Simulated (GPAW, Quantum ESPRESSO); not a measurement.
# B K ELNES/XANES of BN (P6_3/mmc) from DFT, part 3 of 6

Aim: the B K edge of BN (P6_3/mmc) by two routes, a Lanczos recursion (XSpectra) and a sum over empty bands (GPAW), to see which features are robust.

Quantum ESPRESSO 7.5 and GPAW 26.7.0; core-hole supercells, plane-wave PAW LDA.

So far. Step 2 (Ground state of the crystal (Quantum ESPRESSO)): The mesh shows a gap of 4.10 eV, so the hole is first treated in a charged cell, without the excited electron. Step 3 (Spectrum without a core hole, B atom 3 (Quantum …): Main maxima below 24 eV (height): 1.2 eV (1.12), 7.6 eV (1.75), 11.0 eV (1.49), 13.6 eV (1.47), 16.4 eV (1.59) and 23.2 eV (2.53).

The database entry behind the starting cell differs from later determinations by our own check (about 0.3 % short, minor phase), so it need not match the best structure at ambient conditions.

**8. Spectrum with FCH, B atom 3 (Quantum ESPRESSO)**

Level of this step: X-ray absorption near-edge structure, plane-wave PAW LDA, one-electron final states by a Lanczos continued fraction (Quantum ESPRESSO).

The Lanczos recursion gives the spectrum without computing empty bands; each polarisation needs a run of its own on the full k mesh. xe0 is set between filled and empty states, and states below it are cut. The file of filecore holds the core orbital, taken from the hole-free data set.

xspectra.in

```
&input_xspectra
   calculation='xanes_dipole', edge='K'
   prefix='x', outdir='tmp', xiabs=2, xe0=5.6309
   xonly_plot=.false., x_save_file='xanes.sav'
   xniter=3000, xcheck_conv=20, xerror=0.005
   xcoordcrys=.false., xepsilon(1)=1, xepsilon(2)=0, xepsilon(3)=0
/
&plot
   xnepoint=413, xemin=-10, xemax=45, terminator=.true., cut_occ_states=.true.
   xgamma=0.4
/
&pseudos
   filecore='../B.wfc'
/
&cut_occ
   cut_desmooth=0.1, cut_stepl=0.05, cut_stepu=0.05, cut_ierror=1e-5
/
5 5 4 0 0 0
```

xspectra_1.in, as its differences from xspectra.in of step 8:

```diff
@@ -5,3 +5,3 @@
    xniter=3000, xcheck_conv=20, xerror=0.005
-   xcoordcrys=.false., xepsilon(1)=1, xepsilon(2)=0, xepsilon(3)=0
+   xcoordcrys=.false., xepsilon(1)=0, xepsilon(2)=0, xepsilon(3)=1
 /
```

On the command line:

```sh
$ OMP_NUM_THREADS=1 mpirun --oversubscribe --bind-to none -np 4 xspectra.x -nk 4 -in xspectra.in > xspectra.out
```

The program printed:

```text
     [... banner and references ...]
Reading input_file

     calculation: xanes_dipole

     xepsilon  [cartesian coordinates]:   1.000000   0.000000   0.000000

     xonly_plot: FALSE
        => complete calculation: Lanczos + spectrum plot

     filecore (core-wavefunction file): ../B.wfc

     main plot parameters:
        cut_occ_states: TRUE
        gamma_mode:  constant
        -> using xgamma [eV]:  0.40
        xemin [eV]: -10.00
        xemax [eV]:  45.00
        xnepoint:  413
        xe0 [eV]:   5.630900 (energy zero read in input file)

     WARNING: variable ef_r is obsolete

                      Reading SCF save directory: x.save

     tmp/x.save/

     Exchange-correlation= PZ
                           (   1   1   0   0   0   0   0)

     G-vector sticks info

     negative rho (up, down):  8.737E-03 0.000E+00

                           Getting the Fermi energy

     From SCF save directory:
        ehomo [eV]:    5.3055 (highest occupied level)
        elumo [eV]:    5.9562 (lowest occupied level)
        ef    [eV]:    5.3055

     -> ef (in eV) will be written in x_save_file

                           Energy zero of the spectrum

     -> ef will NOT be used as energy zero of the spectrum
       (because xe0 read in input file)

     G-vector sticks info

     bravais-lattice index     =            0
     lattice parameter (alat)  =       9.4420  a.u.
     unit-cell volume          =     968.1492 (a.u.)^3
     number of atoms/cell      =           16
     number of atomic types    =            3
     number of electrons       =        64.00
     number of Kohn-Sham states=           36
     kinetic-energy cutoff     =      57.0000  Ry
     charge density cutoff     =     370.0000  Ry
     Exchange-correlation= PZ
                           (   1   1   0   0   0   0   0)

     celldm(1)=   9.441979  celldm(2)=   0.000000  celldm(3)=   0.000000
     celldm(4)=   0.000000  celldm(5)=   0.000000  celldm(6)=   0.000000

     crystal axes: (cart. coord. in units of alat)
               a(1) = (   1.000000   0.000000   0.000000 )
               a(2) = (  -0.500000   0.866025   0.000000 )
               a(3) = (   0.000000   0.000000   1.328075 )

     reciprocal axes: (cart. coord. in units 2 pi/alat)
               b(1) = (  1.000000  0.577350 -0.000000 )
               b(2) = (  0.000000  1.154701  0.000000 )
               b(3) = (  0.000000 -0.000000  0.752970 )

     ../pp/N.lda-n-kjpaw.UPF
     Pseudo is Projector augmented-wave + core cor, Zval =  5.0
     Shape of augmentation charge: PSQ
     Using radial grid of 1085 points,  4 beta functions with:
                l(1) =   0
                l(2) =   0
                l(3) =   1
                l(4) =   1
     Q(r) pseudized with 0 coefficients

     ../pp/B.lda-n-kjpaw-1sch.UPF
     Pseudo is Projector augmented-wave + core cor, Zval =  4.0
     Shape of augmentation charge: PSQ
     Using radial grid of 1059 points,  4 beta functions with:
                l(1) =   0
[...]
Q(r) pseudized with 0 coefficients

     ../pp/B.lda-n-kjpaw.UPF
     Pseudo is Projector augmented-wave + core cor, Zval =  3.0
     Shape of augmentation charge: PSQ
     Using radial grid of 1059 points,  4 beta functions with:
[...]
l(2) =   0
                l(3) =   1
                l(4) =   1
     Q(r) pseudized with 0 coefficients

     atomic species   valence    mass     pseudopotential
     N                 5.00     1.00000     N ( 1.00)
     B0                4.00     1.00000     B ( 1.00)
     B                 3.00     1.00000     B ( 1.00)

     12 Sym. Ops. (no inversion) found

   Cartesian axes

     site n.     atom                  positions (alat units)
         1        N      tau(   1) = (   0.2500000   0.1443376   0.3320187  )
         2        N      tau(   2) = (  -0.0000000   0.5773503   0.3320187  )
         3        N      tau(   3) = (   0.7500000   0.1443376   0.3320187  )
[...]
13        B      tau(  13) = (   0.0000000   0.2886751   0.3320187  )
        14        B      tau(  14) = (  -0.2500000   0.7216878   0.3320187  )
        15        B      tau(  15) = (   0.5000000   0.2886751   0.3320187  )
        16        B      tau(  16) = (   0.2500000   0.7216878   0.3320187  )

     number of k points=   100

     Number of k-points >= 100: set verbosity='high' to print them.

     Dense  grid:   116255 G-vectors     FFT dimensions: (  60,  60,  80)

     Smooth grid:    56329 G-vectors     FFT dimensions: (  48,  48,  64)

     The potential is recalculated from file :
     tmp/x.save/charge-density

     negative rho (up, down):  8.737E-03 0.000E+00
     Starting wfcs are   64 atomic wfcs
     Checking if some PAW data can be deallocated...

               Reading core wavefunction file for the absorbing atom

     ../B.wfc successfully read

                              Attributing the PAW radii
                     for the absorbing atom [units: Bohr radius]

        PAW proj 1: r_paw(l= 0)= 1.80  (1.5*r_cut)
        PAW proj 2: r_paw(l= 0)= 1.80  (1.5*r_cut)
        PAW proj 3: r_paw(l= 1)= 2.10  (1.5*r_cut)
        PAW proj 4: r_paw(l= 1)= 2.10  (1.5*r_cut)

        NB: The calculation will not necessary use all these r_paw values.
            - For a edge in the electric-dipole approximation,
              only the r_paw(l=1) values are used.
            - For a K edge in the electric-quadrupole approximation,
              only the r_paw(l=2) values are used.

            - For a L2 or L3 edge in the electric-quadrupole approximation,

              all projectors (s, p and d) are used.

                          Starting XANES calculation
                     in the electric dipole approximation

     Method of calculation based on the Lanczos recursion algorithm
        - STEP 1: Construction of a kpoint-dependent Lanczos basis,
          in which the Hamiltonian is tridiagonal (each 'iter'
          corresponds to the calculation of one more Lanczos vector)
        - STEP 2: Calculation of the cross-section as a continued fraction
          averaged over the k-points.

     ... Begin STEP 1 ...

        Radial transition matrix element(s) used in the calculation of the
        initial vector of the Lanczos basis (|tilde{phi}_abs> normalized)
        | For PAW proj. (l=1) #1: radial matrix element =   0.300745362
        | For PAW proj. (l=1) #2: radial matrix element =   0.371558985

NB: the    25 k-point are not all listed below because npool=  4
        |-------------------------------------------------------------
        ! k-point #     1:  ( 0.0000,  0.0000,  0.0000),  0.0200,   1
        |-------------------------------------------------------------
 okvan= T
        |   Norm of the initial Lanczos vector: 0.20578250E+00
        |   Estimated error at iter     20:   1.00161686
        |   Estimated error at iter     40:   0.70217704
        |   Estimated error at iter     60:   0.55513770
        |   Estimated error at iter     80:   0.15459874
        |   Estimated error at iter    100:   0.10186314
[...]
!   => CONVERGED at iter    240 with error=  0.00140798
        |-------------------------------------------------------------
        ! k-point #     2:  ( 0.0000,  0.0000,  0.1882),  0.0200,   1
        |-------------------------------------------------------------
 okvan= T
        |   Norm of the initial Lanczos vector: 0.20578265E+00
[...]
!   => CONVERGED at iter    320 with error=  0.00394862
        |-------------------------------------------------------------
     [... 22 further k-points ...]
        ! k-point #    25:  ( 0.2000,  0.3464,  0.0000),  0.0200,   1
        |-------------------------------------------------------------
 okvan= T
        |   Norm of the initial Lanczos vector: 0.20578319E+00
[...]
|   Estimated error at iter    380:   0.01761625
        |   Estimated error at iter    400:   0.00536457
        |   Estimated error at iter    420:   0.00603068
        !   => CONVERGED at iter    440 with error=  0.00347043

     Results of STEP 1 successfully written in x_save_file
     x_save_file name:
     ->  xanes.sav
     x_save_file version:  2

     ... End STEP 1 ...

     ... Begin STEP 2 ...

     The spectrum is calculated using the following parameters:
        xe0 [eV]:    5.6309
        the occupied states are elimintate from the spectrum
        xemin [eV]: -10.00
        xemax [eV]:  45.00
        xnepoint:  413
        constant broadening parameter [eV]:    0.400
        Core level energy [eV]:  -188.0
         (from electron binding energy of neutral atoms in X-ray data booklet)

     Cross-section successfully written in xanes.dat

     ... End STEP 2 ...

                                END JOB XSpectra
```

Run time: 3 min. Hardware: 4 MPI ranks of Intel Xeon Platinum 8375C at 2.90GHz (Ice Lake), shared host; peak memory 0.13 GiB; 12 min of CPU time.

The B K spectrum, B atom 3, full core hole (charged cell) (energy from the lowest empty level; intensity scaled to a mean of 1 over the first 20 eV; the points at xe0, where the cut of filled states can leave a spike, are interpolated; polarised curves are means over the symmetry-equivalent atoms):

```tsv
E (eV)	isotropic	ε ⊥ c	ε ∥ c
-2.0	0.09	0.02	0.22
-1.5	0.12	0.02	0.32
-1.0	0.20	0.03	0.53
-0.5	0.45	0.03	1.30
0.0	0.92	0.03	2.68
0.5	2.09	0.04	6.19
1.0	2.33	0.05	6.90
1.5	0.91	0.05	2.63
2.0	0.40	0.06	1.07
2.5	0.26	0.08	0.63
3.0	0.26	0.10	0.60
3.5	0.35	0.13	0.79
4.0	0.40	0.19	0.83
4.5	0.38	0.30	0.53
5.0	0.53	0.54	0.52
5.5	0.90	1.12	0.46
6.0	1.45	2.00	0.37
6.5	1.74	2.45	0.33
7.0	2.19	3.06	0.44
7.5	1.66	2.26	0.45
8.0	1.37	1.79	0.52
8.5	1.75	2.20	0.84
9.0	2.12	2.69	0.97
9.5	1.73	2.08	1.02
10.0	1.13	1.27	0.86
10.5	0.99	1.15	0.67
11.0	1.11	1.39	0.55
11.5	0.92	1.12	0.52
12.0	0.85	0.92	0.69
12.5	0.85	0.98	0.61
13.0	0.97	1.13	0.64
13.5	0.97	1.18	0.56
14.0	0.79	0.91	0.54
14.5	0.81	0.90	0.63
15.0	0.81	0.96	0.51
15.5	0.97	1.23	0.43
16.0	1.19	1.57	0.42
16.5	0.93	1.15	0.48
17.0	0.84	0.99	0.55
17.5	0.74	0.89	0.45
18.0	0.51	0.59	0.35
18.5	0.38	0.40	0.34
19.0	0.36	0.35	0.39
19.5	0.40	0.37	0.45
20.0	0.43	0.42	0.45
20.5	0.58	0.58	0.58
21.0	0.77	0.94	0.45
21.5	0.95	1.23	0.39
22.0	1.05	1.40	0.37
22.5	1.27	1.71	0.37
23.0	1.37	1.85	0.41
23.5	1.13	1.51	0.36
24.0	0.89	1.14	0.39
24.5	0.72	0.81	0.54
25.0	0.67	0.61	0.79
25.5	0.49	0.41	0.64
26.0	0.37	0.33	0.45
26.5	0.37	0.36	0.39
27.0	0.38	0.38	0.37
27.5	0.36	0.34	0.41
28.0	0.31	0.21	0.52
28.5	0.29	0.16	0.54
29.0	0.28	0.15	0.54
29.5	0.30	0.14	0.64
30.0	0.34	0.12	0.79
30.5	0.32	0.10	0.75
31.0	0.33	0.11	0.76
31.5	0.38	0.13	0.88
32.0	0.35	0.13	0.78
```

Main maxima below 24 eV (height): 0.9 eV (2.52), 7.0 eV (2.21), 8.9 eV (2.13), 10.9 eV (1.11), 16.0 eV (1.20) and 22.9 eV (1.38). A K edge sees empty p states; at this planar three-fold site the curve for the electric vector normal to the plane peaks at 0.9 eV, where it is mainly π* that absorbs: that direction carries over 70 % of the weight there.

The hole costs E(hole) − E(ground) = 186.24 eV, and the lowest empty level of the hole cell lies at 5.96 eV, which puts the zero at 192.20 eV. One term is added: -5.56 eV, since the hole is spin-paired here and a spin-polarised one costs that much less in the free atom (computed apart). The photon energy is then 186.64 eV. The functional and the charged cell's background leave an error in such absolute values: in the free atom LDA prices this hole 2.2 eV below PBE (computed apart), and PBE is itself good to a few eV.

**9. Another broadening**

The final state's lifetime shortens with energy, so measured features broaden above the edge; the saved Lanczos coefficients are redrawn with a width that grows.

xspectra_plot.in

```
&input_xspectra
   calculation='xanes_dipole', edge='K'
   prefix='x', outdir='tmp', xiabs=2, xe0=5.6309
   xonly_plot=.true., x_save_file='xanes.sav'
   xniter=3000, xcheck_conv=20, xerror=0.005
   xcoordcrys=.false., xepsilon(1)=1, xepsilon(2)=0, xepsilon(3)=0
/
&plot
   xnepoint=413, xemin=-10, xemax=45, terminator=.true., cut_occ_states=.true.
   gamma_mode='variable', gamma_energy(1)=4, gamma_energy(2)=25, gamma_value(1)=0.3, gamma_value(2)=2.5
/
&pseudos
   filecore='../B.wfc'
/
&cut_occ
   cut_desmooth=0.1, cut_stepl=0.05, cut_stepu=0.05, cut_ierror=1e-5
/
5 5 4 0 0 0
```

On the command line:

```sh
$ OMP_NUM_THREADS=1 xspectra.x -in xspectra_plot.in > xspectra_plot.out
```

The program printed:

```text
     [... banner and references ...]
Reading input_file
     -------------------------------------------------------------------------

     calculation: xanes_dipole

     xonly_plot: TRUE
        => only the spectrum plot

     main plot parameters:
        cut_occ_states: TRUE
        gamma_mode:  variable
        -> first, constant up to point ( 4.00, 0.30) [eV]
        -> then, linear up to point (25.00, 2.50) [eV]
        -> finally, constant up to xemax
        xemin [eV]: -10.00
        xemax [eV]:  45.00
        xnepoint:  413
[...]
xemin [eV]: -10.00
        xemax [eV]:  45.00
        xnepoint:  413
        energy-dependent broadening parameter:
         -> first, constant up to point ( 4.00, 0.30) [eV]
         -> then, linear up to point (25.00, 2.50) [eV]
         -> finally, constant up to xemax
        Core level energy [eV]:  -188.0
         (from electron binding energy of neutral atoms in X-ray data booklet)

     Cross-section successfully written in xanes.dat

     -------------------------------------------------------------------------
                                END JOB XSpectra
     -------------------------------------------------------------------------
[key lines of the parts left out:]
Fermi level [eV]:   5.3055
```

Wall time 3.4 s (1 MPI rank); peak memory 0.04 GiB.

With a Lorentzian half width 0.3 eV up to 4 eV, rising linearly to 2.5 eV at 25 eV (counted from xe0, 0.3 eV below the zero used here), the maxima are 0.9 eV (3.02), 7.0 eV (1.85), 8.9 eV (1.68) and 22.5 eV (0.80).

**10. Supercell with XCH, B atom 3 (Quantum ESPRESSO)**

The holes are 5.0 Å apart. The excited electron is kept in the cell, where it fills the lowest empty states and screens the hole.

Changed against the first core-hole run: core hole to XCH.

scf.in

```
&control
   calculation='scf', prefix='x', pseudo_dir='../pp', outdir='tmp', tprnfor=.true.
/
&system
   ibrav=0, nat=16, ntyp=3, nbnd=40
   ecutwfc=57, ecutrho=370
   occupations='smearing', smearing='gaussian', degauss=0.003
/
&electrons
   conv_thr=1.6e-07, electron_maxstep=120
   mixing_beta=0.5
/
ATOMIC_SPECIES
N 1.0 N.lda-n-kjpaw.UPF
B0 1.0 B.lda-n-kjpaw-1sch.UPF
B 1.0 B.lda-n-kjpaw.UPF
CELL_PARAMETERS angstrom
  4.99648000 0.00000000 0.00000000
  -2.49824000 4.32707861 0.00000000
  0.00000000 0.00000000 6.63570000
ATOMIC_POSITIONS crystal
N    0.33333333 0.16666667 0.25000000
N    0.33333333 0.66666667 0.25000000
N    0.83333333 0.16666667 0.25000000
N    0.83333333 0.66666667 0.25000000
N    0.16666667 0.33333333 0.75000000
N    0.16666667 0.83333333 0.75000000
N    0.66666667 0.33333333 0.75000000
N    0.66666667 0.83333333 0.75000000
B0   0.33333333 0.16666667 0.75000000
B    0.33333333 0.66666667 0.75000000
B    0.83333333 0.16666667 0.75000000
B    0.83333333 0.66666667 0.75000000
B    0.16666667 0.33333333 0.25000000
B    0.16666667 0.83333333 0.25000000
B    0.66666667 0.33333333 0.25000000
B    0.66666667 0.83333333 0.25000000
K_POINTS automatic
4 4 3 0 0 0
```

On the command line:

```sh
$ OMP_NUM_THREADS=1 mpirun --oversubscribe --bind-to none -np 4 pw.x -nk 4 -in scf.in > scf.out
```

The program printed:

```text
     [... banner and references ...]
[banner, memory and clock lines left out]
using ibrav=0 with symmetry is DISCOURAGED, use correct ibrav instead

     G-vector sticks info

     bravais-lattice index     =            0
     lattice parameter (alat)  =       9.4420  a.u.
     unit-cell volume          =     968.1492 (a.u.)^3
     number of atoms/cell      =           16
     number of atomic types    =            3
     number of electrons       =        65.00
     number of Kohn-Sham states=           40
     kinetic-energy cutoff     =      57.0000  Ry
     charge density cutoff     =     370.0000  Ry
     scf convergence threshold =      1.6E-07
     mixing beta               =       0.5000
     number of iterations used =            8  plain     mixing
     Exchange-correlation= SLA  PZ   NOGX NOGC
                           (   1   1   0   0   0   0   0)

     celldm(1)=   9.441979  celldm(2)=   0.000000  celldm(3)=   0.000000
     celldm(4)=   0.000000  celldm(5)=   0.000000  celldm(6)=   0.000000

     crystal axes: (cart. coord. in units of alat)
               a(1) = (   1.000000   0.000000   0.000000 )
               a(2) = (  -0.500000   0.866025   0.000000 )
               a(3) = (   0.000000   0.000000   1.328075 )

     reciprocal axes: (cart. coord. in units 2 pi/alat)
               b(1) = (  1.000000  0.577350 -0.000000 )
               b(2) = (  0.000000  1.154701  0.000000 )
               b(3) = (  0.000000 -0.000000  0.752970 )

     ../pp/N.lda-n-kjpaw.UPF
     Pseudo is Projector augmented-wave + core cor, Zval =  5.0
     Shape of augmentation charge: PSQ
     Using radial grid of 1085 points,  4 beta functions with:
[...]
Davidson diagonalization with overlap
     ethr =  2.67E-09,  avg # of iterations =  2.0

     negative rho (up, down):  5.412E-03 0.000E+00

     End of self-consistent calculation

          k = 0.0000 0.0000 0.0000 (  7015 PWs)   bands (ev):

   -13.8571 -12.7506 -10.7816 -10.7816 -10.1925  -9.6396  -9.6396  -9.6234
    -6.1331  -4.8509  -4.8509  -4.1487  -4.1487  -4.1475  -2.0699  -0.8860
    -0.8860  -0.1770   0.1668   0.5726   0.5814   0.5814   2.4398   2.4398
     2.7098   2.8259   2.8259   3.4171   3.4171   4.0096   4.0096   4.0761
     7.1150   8.6332   8.6332   9.5149   9.7177  10.0611  10.0611  12.7166

     [... bands of 7 further k-points ...]

     the Fermi energy is     7.8777 ev

!    total energy              =    -310.92900190 Ry
     total all-electron energy =     -1251.559635 Ry
     estimated scf accuracy    <       0.00000013 Ry
     smearing contrib. (-TS)   =      -0.00057018 Ry
     internal energy E=F+TS    =    -310.92843172 Ry

     The total energy is F=E-TS. E is the sum of the following terms:
     one-electron contribution =     -63.20078725 Ry
     hartree contribution      =      66.73826496 Ry
     xc contribution           =     -70.75748556 Ry
     ewald contribution        =    -150.43101806 Ry
     one-center paw contrib.   =     -93.27740581 Ry

     convergence has been achieved in   9 iterations

     negative rho (up, down):  5.412E-03 0.000E+00

     Forces acting on atoms (cartesian axes, Ry/au):

     atom    1 type  1   force =     0.00000000    0.00000000    0.00000000
     atom    2 type  1   force =     0.00063904    0.00036895    0.00000000
     atom    3 type  1   force =    -0.00000000   -0.00073790    0.00000000
[...]
atom   15 type  3   force =    -0.00024444   -0.00014113   -0.00000000
     atom   16 type  3   force =     0.00000000    0.00000000    0.00000000

     Total force =     0.090395     Total SCF correction =     0.000719

     XML data file, charge density, pseudopotentials, collected wavefunctions
```

It took 11 s on 4 MPI ranks; peak memory 0.16 GiB.

Energy with the hole: -17028.336 eV, cores included.

**11. Excitation energy, B atom 3 (Quantum ESPRESSO)**

With the excited electron kept in the cell the system stays neutral, and the energy difference is an excitation energy by itself. In a small cell that electron takes up a good share of the lowest empty band, or all of one, which shifts the value from the true onset.

The total-energy difference is 193.37 eV. With the free-atom term of -5.56 eV for this edge, the photon energy is 187.81 eV.

[end of part 3 of 6]

[Banner, clock and machine lines of the logs are left out without a mark of their own.]

[Logs are printed without paths, hosts, clocks, repeated set-up lines and the standing remarks that a program may print on its own settings, such as how far it seeks lower states.]

[Hosts, paths, dates, database ids (printed as entryN), source tags and the programs' standing remarks are cut or masked in the printed files.]

[Lists of maxima count a maximum above −3 eV only where it reaches 4 % of the highest in the window and stands out from its surroundings by 2 % of it (1.5 % where it reaches 55 %); shoulders and weaker maxima are passed over, and of the rest the first, up to two pre-edge ones and the few strongest are named.]
